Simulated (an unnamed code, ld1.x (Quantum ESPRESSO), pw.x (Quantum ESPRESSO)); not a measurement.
# V: does the TM potential hold in the solid?

vanadium (V), norm-conserving Troullier–Martins (Kleinman–Bylander form), made with ld1.x (Quantum ESPRESSO) 7.5 (PBE, scalar-relativistic). Core [Ar], reference 3d3 4s2 4p0. Waves: 4p (bound, empty): rc 2.60 bohr; 3d (bound): rc 2.25 bohr; 4s (bound): rc 2.15 bohr. Local part: the s channel. Core correction: none.

Crystal test: fcc V in pw.x 7.5, no spin, 15³ k-points, Fermi–Dirac smearing 0.01 Ry, cutoffs 70/280 Ry. The reference is all-electron LAPW (unnamed code) with the same functional, mesh and smearing; V0 and B0 come from Birch–Murnaghan fits to the pressures at five volumes. Errors are pseudo minus all-electron; Δ is the rms difference of the E(V) curves that follow from these fits, minima aligned, over ±6 % about the mean V0. Mesh and smearing are coarse, so the numbers serve the comparison and aren't converged zero-temperature values; the lattice is a test structure that the element need not adopt.

```json
{"V (Å³/atom)": "13.271", "P all-electron (GPa)": "9.40", "P pseudo (GPa)": "27.99"}
{"V (Å³/atom)": "13.620", "P all-electron (GPa)": "4.23", "P pseudo (GPa)": "21.49"}
{"V (Å³/atom)": "13.969", "P all-electron (GPa)": "-0.35", "P pseudo (GPa)": "15.70"}
{"V (Å³/atom)": "14.318", "P all-electron (GPa)": "-4.40", "P pseudo (GPa)": "10.54"}
{"V (Å³/atom)": "14.667", "P all-electron (GPa)": "-7.98", "P pseudo (GPa)": "5.95"}
```

All-electron: a0 = 3.820 Å (V0 = 13.94 Å³/atom), B0 = 173.4 GPa.

Pseudopotential: mean pressure error (GPa): +16.16. The pressure does not cross zero within the volumes sampled, so no fit is given. This is a poor potential for the solid.

At the middle volume, how do free energy and pressure move when the wave cutoff is lowered (ecutrho kept at four times it)?

| cutoff (Ry) | shift of F (meV/atom) | shift of P (GPa) |
| --- | --- | --- |
| 32 | +3121.9 | -154.46 |
| 42 | +325.6 | -26.98 |
| 56 | +3.9 | -0.63 |

The run at the middle volume (120 k-points, 8 iterations) took about 14 s on one core of a shared host (Neoverse-V1, 32 threads, 247 GiB, load 21).
